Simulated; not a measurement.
**Calculated ⁷³Ge NMR of the central transition for Ge₃N₄ under strain**

Cell: an entry of the Crystallography Open Database (COD), relaxed with PBE at fixed cell and then changed (z compressed by 2 %, ions relaxed).

```
CELL_PARAMETERS angstrom
-3.43260 3.43260 3.36395
3.43260 -3.43260 3.36395
3.43260 3.43260 -3.36395
ATOMIC_POSITIONS crystal
Ge 0.25000 0.12348 0.87348
Ge 0.87652 0.25000 0.12652
Ge 0.75000 0.37652 0.62652
Ge 0.62348 0.75000 0.37348
Ge 0.12500 0.87500 0.25000
Ge 0.37500 0.62500 0.75000
N 0.54870 0.54795 0.54950
N 0.45205 0.50155 0.00074
N 0.49845 0.99920 0.95050
N 0.00080 0.45130 0.49926
N 0.95130 0.50080 0.99926
N 0.04795 0.04870 0.04950
N 0.00155 0.95205 0.50074
N 0.49920 0.99845 0.45050
```

Atom numbers follow the list; atoms alike are taken as one site, whose name carries the number of the first.

Method: Kohn–Sham DFT, PBE, plane waves and PAW, scalar-relativistic, 420 eV cutoff, Γ-centred 6×6×6 k-points, Fermi–Dirac smearing 0.02 eV.

⁷³Ge has I = 9/2 and Q = -196.0 mb (Pyykkö 2018); at 21.1 T its Larmor frequency is ν₀ = 31.4 MHz. Only the quadrupole interaction is simulated: positions count from each site's isotropic chemical shift, and J coupling is left out, as are shift anisotropy and dipolar coupling, which fast spinning averages.

**Question.** Give C_Q, η, the quadrupolar product P_Q = |C_Q|(1 + η²/3)^½, the second-order isotropic shift and the breadth of the pattern (fast magic-angle spinning) for each Ge site.

**Answer.** 

| site | first shell | C_Q (MHz) | η | P_Q (MHz) | δ_QIS (ppm) | breadth (kHz) |
| --- | --- | --- | --- | --- | --- | --- |
| Ge1 | 4 N at 1.85 Å | -1.60 | 0.27 | 1.62 | -3.67 | 0.264 |
| Ge5 | 4 N at 1.85 Å | -7.10 | 0.00 | 7.10 | -71.0 | 4.78 |

δ_QIS = −(ν_Q²/30ν₀²)[I(I+1) − 3/4](1 + η²/3) × 10⁶ ppm with ν_Q = 3|C_Q|/[2I(2I−1)]; it falls as 1/B₀² in ppm, and the breadth as 1/B₀ in kHz.

An axis of threefold or higher order runs through Ge5, so V_zz lies along it and η is zero.

Timing: the run behind this (14 atoms in its input) took 33 s of wall time on 4 threads of Arm Neoverse V1, with a peak memory of 0.82 GiB. Launch command: `dft run input.yaml --threads 4 --pin off --max-ram 8192MiB --backend cpu --events-out ev --progress --plain --runs-dir out`. The host was shared, and the program was a development build.
